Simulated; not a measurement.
TiS2 built on the CdI2 prototype, relaxed with r2SCAN+rVV10 in a plane-wave code. The symmetry is P-3m1 (No. 164, trigonal); a = 3.411 Å, c = 5.739 Å in the conventional setting, 19.27 Å³ an atom. Ti is surrounded by 6 S at 2.42 Å; S is surrounded by 3 Ti at 2.42 Å.

The axes x, y and z are those of this cell:
```xyz
3
Lattice="3.4106 0.0000 0.0000 -1.7053 2.9537 0.0000 0.0000 0.0000 5.7387" Properties=species:S:1:pos:R:3 pbc="T T T"
Ti    0.0000    0.0000    0.0000
S     0.0000    1.9691    1.4055
S     1.7053    0.9846    4.3332
```

Unstrained: The HSE06 gap is indirect, 0.614 eV (Γ to L), below the direct gap of 1.158 eV at Γ. Meshes: HSE06 6×6×4. Strains are changes of length per length, and xy shears are angles. After each strain the atoms were relaxed again with r2SCAN+rVV10 within the symmetry that the strain leaves, so tilts or polar shifts that break it weren't tested; points keep the names that they have in the unstrained zone. Calculated for a static, non-magnetic cell.

Question: Apply isotropic +2.87 % on every length. How far does the gap move, against the unstrained cell?

Answer: HSE06: the gap goes from 0.614 to 1.013 eV (+0.399 eV); with HSE06 the top three valence levels at Γ, grouped 2+1 from the top over 188 meV, become 2+1 over 81 meV.

Question: Apply xy shear, engineering strain (angle) +0.38 %. How far does the gap move, against the unstrained cell?

Answer: HSE06: the gap goes from 0.614 to 0.594 eV (-0.020 eV); with HSE06 the top three valence levels at Γ, grouped 2+1 from the top over 188 meV, become 1+1+1 over 202 meV.

Question: For epitaxial -3.39 % in the xy plane, how far does the free direction move, and what happens to the gap?

Answer: The normal strain at zero normal stress is +1.70 %, 0.50 of the in-plane strain with the sign turned. HSE06: the gap goes from 0.614 to 0.044 eV (-0.570 eV); so small a gap is at the limit of these settings; with HSE06 the top three valence levels at Γ, grouped 2+1 from the top over 188 meV, become 2+1 over 783 meV.

The meshes of the hybrids are coarse, so their gaps aren't converged to the digits shown.

The splittings at Γ are without spin-orbit coupling, which regroups them where it is of like size or larger.

Timing: 4 timed runs behind this (HSE06 single point; inputs of 3 atoms) took 41 s to 5.1 min of wall time each, on 2 to 4 threads (processor not recorded). The program was a development build.
